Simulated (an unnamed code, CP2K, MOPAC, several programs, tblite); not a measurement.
# Many methods on one cell: KScSe2 (ordering on rocksalt)

KScSe2 as one 8-atom ordering (P4/nmm) on the rocksalt lattice, relaxed with r2SCAN in the unnamed code, was computed with several methods. The symmetry is P4/nmm (No. 129, tetragonal); conventional cell a = 4.178 Å, c = 12.188 Å, 26.59 Å³ an atom. K is surrounded by 6 Se at 3.06–3.50 Å; Se is surrounded by 1 Sc at 2.44 Å and 5 K at 3.06–3.48 Å; Se is surrounded by 5 Sc at 2.77–2.97 Å and 1 K at 3.50 Å; Sc is surrounded by 6 Se at 2.44–2.97 Å. Values at 0 K without nuclear motion; spin polarisation is off, and the phase may be a hypothetical one.

```yaml
crystal:
  lattice:
    - [4.17788, 0.00000, 0.00000]
    - [0.00000, 4.17788, 0.00000]
    - [0.00000, 0.00000, 12.18842]
  atoms:
    - { symbol: K, position: [0.50000, 0.00000, 0.88911] }
    - { symbol: Se, position: [0.50000, 0.00000, 0.17476] }
    - { symbol: K, position: [0.00000, 0.50000, 0.11089] }
    - { symbol: Se, position: [0.00000, 0.50000, 0.39783] }
    - { symbol: Sc, position: [0.50000, 0.00000, 0.37468] }
    - { symbol: Se, position: [0.50000, 0.00000, 0.60217] }
    - { symbol: Sc, position: [0.00000, 0.50000, 0.62532] }
    - { symbol: Se, position: [0.00000, 0.50000, 0.82524] }
```

Gaps and times are for a single point on this cell; volume and bulk modulus come from each method's own relaxation or energy curve at fixed shape, which is too stiff where a cell has free coordinates or axes. Times are rough, from shared hosts (Arm Neoverse V1), and each method has its own mesh and cell size. A double dagger marks a value from a curve with shape and coordinates held. GFN1-xTB (tblite) and PM7 (MOPAC): levels, charges or heat of formation failed a check of plausibility, so no values are given. PM6 (MOPAC), PM7 (MOPAC), GFN1-xTB (tblite) treat a cluster of cells at its zone centre, which samples few k points: where these miss a band edge, the gap comes out too large for that reason alone. Gaps from k meshes are read at a limited set of points (mesh, symmetry points, PBE's band edges), so each method's own least gap may be somewhat smaller. xTB and the PM methods were fitted mostly to molecules, and can miss a solid's gap by electronvolts. Minimal bases can be far off for gaps. d marks a direct gap, i an indirect one (no mark: not told apart), a dash a value that wasn't computed or didn't pass its checks.

```tsv
method	kind	gap (eV)	own volume (Å³/atom)	bulk modulus (GPa)	atoms computed	processor time
GFN1-xTB (tblite)	tight binding	–	–	–	32	–
PM6 (MOPAC)	semi-empirical	2.91	–	–	32	–
light PBE (260 eV, its own mesh)	light plane-wave	0.43 d	27.44‡	44‡	8	3.8 s
PM7 (MOPAC)	semi-empirical	–	–	–	32	–
PBE	semilocal	0.40 d	27.15	45‡	8	21 s
PBE/SZV (CP2K)	small basis	0.49 d	27.48‡	49‡	8	–
r2SCAN	semilocal	0.66 d	26.59	50‡	8	44 s
PBE/DZVP (CP2K)	small basis	0.38 d	27.11‡	46‡	8	–
```

Against r2SCAN (0.66 eV) the nearest gap at the points sampled is that of PBE/SZV (CP2K) (-0.16 eV) and the farthest that of PM6 (MOPAC) (+2.25 eV). r2SCAN is only a yardstick of convenience: semilocal gaps usually lie below measured ones, which GLLB-SC and hybrids aim to mend.

Volumes against r2SCAN's: PBE +2.1 %.

Runs without a result: GFN2-xTB (tblite) (single point), GLLB-SC (GPAW) (single point).

The runs are scalar-relativistic, without spin-orbit coupling.
